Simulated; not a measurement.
Method: DFT PBE, scalar-relativistic, plane waves, PAW. Settings: cutoff 420 eV, Γ-centred meshes spaced at most about 0.3 Å⁻¹, and about 0.25 Å⁻¹ or finer for metals (2π included), Gaussian smearing. No spin polarisation.

Energies over the elements count from the elements' standard structures at the same level, with no fitted energy shifts. The references include grey tin.

These are static total energies at zero pressure. The comparison covers the computed candidates alone. Spin–orbit coupling, which can matter for Hf, is left out. The reference form of S is held partly by dispersion forces, which this level lacks.

A search for Hf2SnS3 gave 4 distinct relaxed structures. Coordination counts S atoms around Hf and Sn (those within 1.25 times the shortest such distance or 1.15 times the sum of covalent radii, 1.27 where that leaves under three; a plus sign parts nearer from farther groups; the shortest distance is added where it exceeds 1.18 times the sum of covalent radii; a slash parts the counts of unlike sites). Cells relaxed within their symmetry can be saddle points.

Problem. What is the best candidate for Hf2SnS3?

Solution. The one with space group P6/mmm (No. 191), reached from: LaZn2Ni3 type (P6/mmm). It has a = 6.566 Å, c = 3.425 Å, 21.3 Å³/atom, no gap on the mesh. Hf is surrounded by 6 S at 2.55 Å, 2 Hf at 3.42 Å, 3 Sn at 3.79 Å and 3 Hf at 3.79 Å; Sn is surrounded by 2 Sn at 3.42 Å, 12 S at 3.70 Å and 6 Hf at 3.79 Å; S has 4 Hf at 2.55 Å, 6 S at 3.28–3.42 Å and 4 Sn at 3.70 Å. Its energy over the elements is −0.88 eV/atom. A negative formation energy is needed for stability but isn't enough: competing phases decide. An observed structure of this formula, if there is one, may be missing.

Space group P6/mmm (No. 191). a = 6.566 Å, b = 6.566 Å, c = 3.425 Å, α = 90.00°, β = 90.00°, γ = 120.00°
```
atom  site  symmetry       x       y       z
  Hf    2c      -6m2  0.6667  0.3333  0.0000
  Sn    1a     6/mmm  0.0000  0.0000  0.0000
   S    3g       mmm  0.5000  0.5000  0.5000
```

Problem. How much higher is the P6/mmm structure with 23.5 Å³/atom and coordination Hf 2, Sn 2 (reached from: random cell)?

Solution. 0.91 eV/atom. It has no gap on its mesh.

Problem. How much higher is the P4/mmm structure with 23.3 Å³/atom and coordination Hf 4/4+2, Sn 12 from 3.5 Å (reached from: random cell)?

Solution. 82 meV/atom. It has no gap on its mesh.
